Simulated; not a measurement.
## EuCo2As2: Pb on a Co site

Computed with a plane-wave PAW code (scalar-relativistic, PAW set soft_2): PBEsol, collinear spin, 420 eV cutoff, k-mesh 4×4×2 shifted by half a step.

The relaxed host crystal (no gap at this level of theory):

```
CELL_PARAMETERS angstrom
-1.97885 1.97885 5.10587
1.97885 -1.97885 5.10587
1.97885 1.97885 -5.10587
ATOMIC_POSITIONS crystal
Eu 0.00000 0.00000 0.00000
Co 0.75000 0.25000 0.50000
Co 0.25000 0.75000 0.50000
As 0.36531 0.36531 0.00000
As 0.63469 0.63469 0.00000
```

Supercell of 20 atoms, rows of the matrix [[-1,1,0],[-1,-1,-2],[-1,-1,0]] times the cell vectors; Pb on a Co site at (0.750, 0.250, 0.500) in fractions of the cell above. Atoms are relaxed at the host's cell, from a start shaken by 0.03 Å near the defect. The cell loses 1 of its 8 Co, so this is a heavily doped crystal.

Distances from the Pb atom (Å), by shell of the perfect crystal:

```
shell  perfect crystal  relaxed, charge 0
 4 As             2.30               2.64
```

```
charge  moment of the cell (μB)  moment on Pb (μB)  gap of the cell on the mesh (eV)
     0                    31.89               0.00                              0.00
```

Formation energy of the neutral defect: 4.03 eV, taking atoms from and to the elements' standard states (no corrections for gases), so it belongs to those chemical potentials alone.

Caveats: 4f shell without a U, which puts 4f levels too near the Fermi level; open f or d shells may hold a state above the lowest; small supercell, so energies and levels can be off by tenths of an eV; one random start near the defect, so other minima are possible; the structure is a trial one, which the measured volume doesn't suit well.

Wall time of the runs, where recorded: PBEsol single point (20 atoms), 18 s; PBEsol cell relaxation (2 runs, 5 atoms), 58 to 71 s each; PBEsol relaxation (20 atoms), 13 min. They ran on 8 threads of Arm Neoverse V1. Launch command: `dft run input.yaml --threads 8 --pin off --max-ram 14336MiB --backend cpu --events-out ev --progress --plain --runs-dir out`. The times give a sense of scale, and aren't a controlled comparison. The machines were shared, and the program was a development build.
